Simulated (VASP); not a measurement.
The system is ZrPbO3.

```
Pb Zr O
1.0
     4.60848    0.00000    0.00000
     0.00000    4.60848    0.00000
     0.00000    0.00000    4.60848
Pb Zr O
1 1 3
Direct
  0.00000 0.00000 0.00000
  0.50000 0.50000 0.50000
  0.50000 0.50000 0.00000
  0.50000 0.00000 0.50000
  0.00000 0.50000 0.50000
```

The cell was built by a generator and needn't be a form met in nature.

| Property | Result |
| --- | --- |
| Program | VASP 6.6.1 |
| Task | relaxation of cell and atoms |
| Functional | PBE |
| Potentials or basis | VASP PAW PBE potentials, release 64 (Pb_d, Zr_sv, O) |
| Cutoff | 600 eV |
| k mesh | 6 × 6 × 6 |
| Occupations | fermi-dirac, width 0.02 eV |
| Spin | no spin polarisation |

At the start: pressure -23.8 GPa; volume 19.58 Å³/atom.

Q: How do energy, volume and symmetry change on relaxing?

A: Over 4 steps the energy falls by 473.8 meV/atom and the volume is 14.67 Å³/atom (-25.1 %); space group Pm-3m (No. 221, to 0.05 Å).

The path:
```
step  energy change (eV)  largest force (eV/Å)  pressure (GPa)  volume (Å³)
   1              0.0000                0.0000          -23.79        97.88
   2             -1.2485                0.0000           37.22        62.20
   3             -2.3678                0.0000           -0.85        73.79
   4             -2.3690                0.0000            0.05        73.35
```

Final structure:
```xyz
5
Lattice="4.1860 0.0000 0.0000 0.0000 4.1860 0.0000 0.0000 0.0000 4.1860" Properties=species:S:1:pos:R:3 pbc="T T T"
Pb    0.0000    0.0000    0.0000
Zr    2.0930    2.0930    2.0930
O     2.0930    2.0930    0.0000
O     2.0930    0.0000    2.0930
O     0.0000    2.0930    2.0930
```

Caveat: the volume moved by over 15 % at a fixed basis, so the end points are rough.

Run time: the PBE cell relaxation behind this (5 atoms in its input) took 3 min (wall time) on one MPI rank of Intel Xeon Platinum 8488C (Sapphire Rapids). The command was `mpirun -np 1 vasp_std > vasp.out`. The host was shared with other jobs, which can slow a run.
